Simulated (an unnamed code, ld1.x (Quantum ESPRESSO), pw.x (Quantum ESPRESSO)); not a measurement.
pw.x on bcc Ni: one setting changed

Potential: PAW, ld1.x (Quantum ESPRESSO) 7.5, PBEsol; core [Ne], reference 3s2 3p6 3d8 4s1.75 4p0; waves: 3s (bound): rcut 1.00, rcutus 1.10 bohr; 4s (bound): rcut 1.00, rcutus 1.10 bohr; 3p (bound): rcut 1.10, rcutus 1.20 bohr; 4p (bound, empty): rcut 1.10, rcutus 1.20 bohr; 3d (bound): rcut 1.70, rcutus 1.85 bohr; 3d channel at 1.75 Ry: rcut 1.70, rcutus 1.85 bohr; local part: all-electron potential smoothed inside 1.60 bohr (lloc = -1); core correction: none; augmentation: BESSEL, radius 0.90 bohr.

The reference run (k-mesh 17³, cutoffs 120/900 Ry, Fermi–Dirac 0.01 Ry, mixing_beta 0.4, conv_thr 1e-9, no spin) gives 1.50 GPa at 10.465 Å³/atom, where all-electron LAPW gives -0.55 GPa. This run, with its own iteration cap, changes smearing to fermi, a wrong or extreme entry chosen on purpose.

```
&control
  calculation='scf', prefix='x', pseudo_dir='./', outdir='./tmp', tstress=.true., disk_io='none'
/
&system
  ibrav=0, nat=1, ntyp=1, ecutwfc=120, ecutrho=900, nbnd=17,
  occupations='smearing', smearing='fermi', degauss=0.01
/
&electrons
  conv_thr=1e-09, mixing_beta=0.4, electron_maxstep=70
/
ATOMIC_SPECIES
Ni 1.0 Ni.UPF
CELL_PARAMETERS angstrom
  -1.37792765 1.37792765 1.37792765
  1.37792765 -1.37792765 1.37792765
  1.37792765 1.37792765 -1.37792765
ATOMIC_POSITIONS crystal
Ni 0.0000 0.0000 0.0000
K_POINTS automatic
17 17 17 0 0 0
```

```bash
pw.x < Ni.scf.in > Ni.scf.out
```

How does the run end?

It stops with "set_occupations: smearing fermi unknown".

```
Error in routine  set_occupations (1):
      smearing fermi unknown
```

One of the runs behind this took 1.5 s on one thread of Arm Neoverse V2. The host was shared with other jobs.
